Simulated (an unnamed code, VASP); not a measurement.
**Ta in VASP and in the unnamed code**

INCAR

```
  ALGO = Normal
  EDIFF = 1E-7
  EDIFFG = -0.04
  ENCUT = 600
  GGA = PE
  IBRION = 2
  ISIF = 3
  ISMEAR = 0
  LASPH = T
  LCHARG = F
  LREAL = F
  LWAVE = F
  NELM = 60
  NSW = 90
  PREC = Accurate
  SIGMA = 0.1
```

KPOINTS

```
k-points
0
Gamma
  4 4 4
```

File POSCAR:

```
Ta
1.0
    0.0000000000      3.7837407600      3.7837407600
    3.7837407600      0.0000000000      3.7837407600
    3.7837407600      3.7837407600      0.0000000000
Ta
3
Direct
    0.5000000000      0.5000000000      0.5000000000
    0.2500000000      0.2500000000      0.2500000000
    0.7500000000      0.7500000000      0.7500000000
```

Input for the unnamed code:

```yaml
crystal:
  lattice:
    - [0.0, 3.78374076, 3.78374076]
    - [3.78374076, 0.0, 3.78374076]
    - [3.78374076, 3.78374076, 0.0]
  atoms:
    - { symbol: Ta, position: [0.5, 0.5, 0.5] }
    - { symbol: Ta, position: [0.25, 0.25, 0.25] }
    - { symbol: Ta, position: [0.75, 0.75, 0.75] }
basis:
  ecutwfc: 420
kpoints:
  mp_grid: { grid: [4, 4, 4] }
hamiltonian:
  xc: pbe
scf:
  occupations: { method: gaussian, width: 0.1 }
  lower_state_search: "off"
output:
  forces: true
  stress: true
  eigenvalues: true
relax:
  adjacent_minimum: "off"
  f_tol: 0.04
  max_steps: 70
  cell: { stress_tol: 0.4 }
```

Alike in both runs: task relaxation of cell and atoms; functional PBE; k mesh 4 × 4 × 4; occupations gaussian, width 0.1 eV; no spin polarisation.

|  | VASP | unnamed code |
| --- | --- | --- |
| version | VASP 6.6.1 | unnamed code |
| potentials or method | VASP PAW PBE potentials, release 64 (Ta_pv) | scalar-relativistic, plane waves, PAW |
| plane-wave cutoff (eV) | 600 | 420 |
| valence electrons in the cell | 33 | 39 |

VASP gave:

| Quantity | Value |
| --- | --- |
| gap on the k mesh at the Fermi level, each at its own relaxed structure (eV) | none |
| relaxed volume (Å³/atom) | 21.56 |
| relaxed cell length with the largest relative difference (Å) | 4.506 |
| energy change over the relaxation (meV/atom) | -1860 |

**Question.** What did the unnamed code give for the same quantities?

**Answer.** gap on the k mesh at the Fermi level, each at its own relaxed structure (eV): none; relaxed volume (Å³/atom): 21.53; relaxed cell length with the largest relative difference (Å): 4.504; energy change over the relaxation (meV/atom): -1859.

A gap of «none» marks a metal or a gap that the smearing closes. The two sets of potentials don't hold the same shells in valence.

Caveats: the volume moved by over 15 % (VASP). Spin-orbit coupling is left out, which matters for the levels of Ta.

How long it took:

- unnamed code: 4 s of wall time on 1 thread of an Intel Xeon 6975P-C (Granite Rapids), started by `dft run input.yaml --threads 1 --pin off --max-ram 2048MiB --backend cpu --events-out ev --progress --plain --runs-dir out`.

Each run was timed once on a shared host, so it is rough. The unnamed code's time covers its whole relaxation, of 6 steps. The unnamed code was a development build. These times show the scale of the cost.
